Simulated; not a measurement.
**AcSb in the NiAs-type structure**

Level of theory: DFT, PBE, scalar-relativistic, no spin polarisation; plane waves to 600 eV with PAW datasets, Γ-centred 8×8×4 mesh, 0.05 eV Gaussian smearing; PAW files: the program's generated set soft_2.

```cif
data_structure
_symmetry_space_group_name_H-M 'P 1'
_symmetry_Int_Tables_number 1
_cell_length_a 4.7336
_cell_length_b 4.7336
_cell_length_c 8.3111
_cell_angle_alpha 90.000
_cell_angle_beta 90.000
_cell_angle_gamma 120.000
_cell_volume 161.28
loop_
_atom_site_label
_atom_site_type_symbol
_atom_site_fract_x
_atom_site_fract_y
_atom_site_fract_z
_atom_site_occupancy
Ac1 Ac 0.00000 0.00000 0.00000 1
Ac2 Ac 0.00000 0.00000 0.50000 1
Sb1 Sb 0.33333 0.66667 0.25000 1
Sb2 Sb 0.66667 0.33333 0.75000 1
```

The structure was built from a prototype; whether the compound forms in it isn't claimed.

The geometry was relaxed with PBE and stays fixed; the gap of the first row includes a band path, the others are on their meshes. A negative pressure means that the level wants a smaller cell.

| level | k-mesh | gap (eV) | P (GPa) | f electrons (Löwdin) | rough cost (core-min) |
| --- | --- | --- | --- | --- | --- |
| PBE | 8×8×4 | metal | 0.0 | 0.39 | – |

Q: One more run on this cell gave a gap of zero (metallic), a pressure of -0.2 GPa. Which level was it?
A. PBEsol (8×8×4)
B. LDA (8×8×4)
C. r²SCAN (8×8×4)
D. PBE with spin–orbit coupling (8×8×4)

A: D.

Q: One more run on this cell gave a gap of zero (metallic), a pressure of -1.9 GPa. Which level was it?
A. PBE with spin–orbit coupling (8×8×4)
B. LDA (8×8×4)
C. r²SCAN (8×8×4)
D. PBEsol (8×8×4)

A: D.

The levels offered and not asked for:
```
 level  k-mesh  gap (eV)  P (GPa)  f electrons (Löwdin)  rough cost (core-min)
r²SCAN   8×8×4      0.14      0.1                  0.39                    1.1
   LDA   8×8×4     metal     -3.0                  0.38                    0.7
```

**Reading the ladder.**

To first order a pressure P at this geometry moves the equilibrium volume by ΔV/V ≈ P/B0, with B0 = 45 GPa from PBE's equation of state: PBE with spin–orbit coupling −0.18/45.4 = −0.4 %, about 40.2 Å³/atom; PBEsol −1.92/45.4 = −4.2 %, about 38.6 Å³/atom; LDA −3.01/45.4 = −6.6 %, about 37.6 Å³/atom (from 40.32). These are estimates, not relaxations, and those over 6 % overshoot where the cell shrinks, since it stiffens.

The pressures rise from LDA over PBEsol to PBE. The gradient terms favour an uneven density and so weaken the binding; PBEsol's are smaller than PBE's, and LDA has none.

Gaps under 0.15 eV aren't resolved from a metal at this smearing.

A gap on the mesh alone may close between its points.

Pressures are a third of the stress tensor's trace; costs are rough, on shared cores.
